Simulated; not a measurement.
Computed with an electronic-structure code, DFT PBE, scalar-relativistic, plane waves, PAW. All cells share a 420 eV cutoff and Γ-centred k meshes spaced at most about 0.3 Å⁻¹ (about 0.25 or finer for metals, 2π included). Collinear spin in cells that started with moments and kept them past the coarse steps, no spin elsewhere.

Temperature and zero-point effects are left out.

Two forms of TiW3C4 were relaxed alike.

1. (site moments Ti 0.3 μB)

```
CELL_PARAMETERS angstrom
2.93953 0.00000 0.00000
-1.46977 2.54571 0.00000
0.00000 0.00000 11.30348
ATOMIC_POSITIONS crystal
Ti 0.00000 0.00000 0.50000
W 0.00000 0.00000 0.74760
W 0.00000 0.00000 0.00000
W 0.00000 0.00000 0.25240
C 0.66667 0.33333 0.87550
C 0.66667 0.33333 0.12450
C 0.66667 0.33333 0.37122
C 0.66667 0.33333 0.62878
```

2. (no spin)

```
CELL_PARAMETERS angstrom
3.09012 0.00000 0.00000
0.00000 3.09012 0.00000
0.00000 0.00000 8.69477
ATOMIC_POSITIONS crystal
Ti 0.50000 0.50000 0.00000
W 0.00000 0.00000 0.75711
W 0.00000 0.00000 0.24289
W 0.50000 0.50000 0.50000
C 0.00000 0.00000 0.00000
C 0.50000 0.50000 0.24752
C 0.00000 0.00000 0.50000
C 0.50000 0.50000 0.75248
```

Problem. Which would you expect to be lower, and how large is the difference?

Solution. Cell 1 is lower, by 84 meV/atom. Cell 1 has Ti and W ordered on tungsten carbide sites, space group P-6m2 (No. 187), 10.6 Å³/atom and no gap on its mesh; cell 2 has Ti and W ordered on rock salt sites, space group P4/mmm (No. 123), 10.4 Å³/atom and no gap. Their magnetic states differ too, which can make part of the margin. In cell 1, Ti has 6 C at 2.24 Å, 2 W at 2.80 Å and 6 Ti at 2.94 Å; W on a site of symmetry 3m has 6 C at 2.16–2.23 Å, 1 Ti at 2.80 Å and 7 W at 2.85–2.94 Å; C on its first site is surrounded by 6 W at 2.20–2.23 Å; 2 more sites not described. In cell 2, Ti is surrounded by 6 C at 2.15–2.19 Å and 8 W at 3.04 Å; W on a site of symmetry 4mm is surrounded by 6 C at 2.11–2.24 Å and 4 Ti at 3.04 Å; C on a site of symmetry 4/mmm is surrounded by 2 W at 2.11 Å and 4 Ti at 2.19 Å; 3 more sites not described. Both come from invented guesses.

These runs have no spin–orbit coupling, which can matter for W. Another magnetic order may lie lower. Cells relaxed within their symmetry can be saddle points.

The preference for the tungsten carbide form follows what is known of the binary carbides: WC adopts this structure at ambient conditions, TiC that of rock salt, and the metal here is mostly W. The likely reason is band filling. In rock salt, the group 4 carbide just fills the metal-carbon bonding states, and the extra electrons of a group 6 metal must enter less favourable d states. Trigonal prismatic stacking turns these into metal-metal bonding states, in keeping with the shorter metal contacts of cell 1. Ti appears to pay for this, as its bonds to C are longer there, at 2.24 Å against 2.15–2.19 Å. Denser packing isn't the cause, since the lower cell has the larger volume per atom, and pressure should therefore narrow the gap in enthalpy, at least initially. The small Ti moment suggests weak itinerant magnetism rather than a localised d electron. The ordering of these two cells doesn't show that the compound would resist separation into TiC and WC, a real possibility given how little Ti hexagonal WC dissolves.

Timing: of two of the runs behind this (PBE cell relaxation; inputs of 8 atoms), the shorter took 2.1 min of wall time and the longer 6 min, on one thread of Arm Neoverse V2. Launch command: `dft run input.yaml --threads 1 --pin off --max-ram 2560MiB --backend cpu --events-out ev --progress --plain --runs-dir out`. The hosts were shared with other jobs. The program was a development build.
